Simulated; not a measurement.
¹²³Sb nuclear quadrupole resonance in InSb under strain

Cell: a structure deposited in the COD, relaxed with PBE at fixed cell and then changed (z stretched by 3 %, ions relaxed).

```cif
data_structure
_symmetry_space_group_name_H-M 'P 1'
_symmetry_Int_Tables_number 1
_cell_length_a 4.6500
_cell_length_b 4.6500
_cell_length_c 4.5808
_cell_angle_alpha 60.491
_cell_angle_beta 60.491
_cell_angle_gamma 59.018
_cell_volume 70.01
loop_
_atom_site_label
_atom_site_type_symbol
_atom_site_fract_x
_atom_site_fract_y
_atom_site_fract_z
_atom_site_occupancy
In1 In 0.00000 0.00000 0.00000 1
Sb2 Sb 0.75000 0.75000 0.75000 1
```

Atoms are numbered from 1 in the order listed; like atoms form one site, named after its first atom.

Method: Kohn–Sham DFT, PBE, plane waves and PAW, scalar-relativistic, 420 eV cutoff, Γ-centred 12×12×12 k-points, Fermi–Dirac smearing 0.05 eV.

¹²³Sb: I = 7/2, Q = -692.0 mb (year-2017 value). Static lattice, zero field.

**Question.** At which frequencies do the ¹²³Sb NQR lines lie?

**Answer.** For I = 7/2 and η = 0 the lines are |C_Q|/14 times 1, 2 and 3; η shifts the lowest up most.

```tsv
site	atoms	V_zz (10²¹ V/m²)	C_Q (MHz)	η	line frequencies (MHz)
Sb	2	0.87	-14.5	0.00	1.04, 2.08, 3.11
```

**Question.** And for ¹²¹Sb (I = 5/2, Q = -543.0 mb) on Sb?

**Answer.** C_Q scales with Q to -11.4 MHz, with lines at 1.71, 3.42 MHz.

An axis of threefold or higher order runs through Sb, so V_zz lies along it and η is zero.

With no gap above 0.1 eV, as in a metal, the gradients can converge slowly in k. Without spin–orbit coupling (the program notes it for In and Sb) the gradients can shift by some per cent, and by up to a factor of two, as the program warns. With these PAW files V_zz is typically within 2 to 3 % of all-electron values, but misses above 10 % occur on Sb. Semilocal functionals make gaps too small and can close them, so the real compound need not be a metal.

Cost: the run behind this (2 atoms in its input) took 19 s of wall time on one thread of Intel Xeon Platinum 8375C (Ice Lake), with a peak memory of 0.62 GiB. Launch command: `dft run input.yaml --threads 1 --pin off --max-ram 3072MiB --backend cpu --events-out ev --progress --plain --runs-dir out`. The host was shared, so the time is rough. The program was a development build.
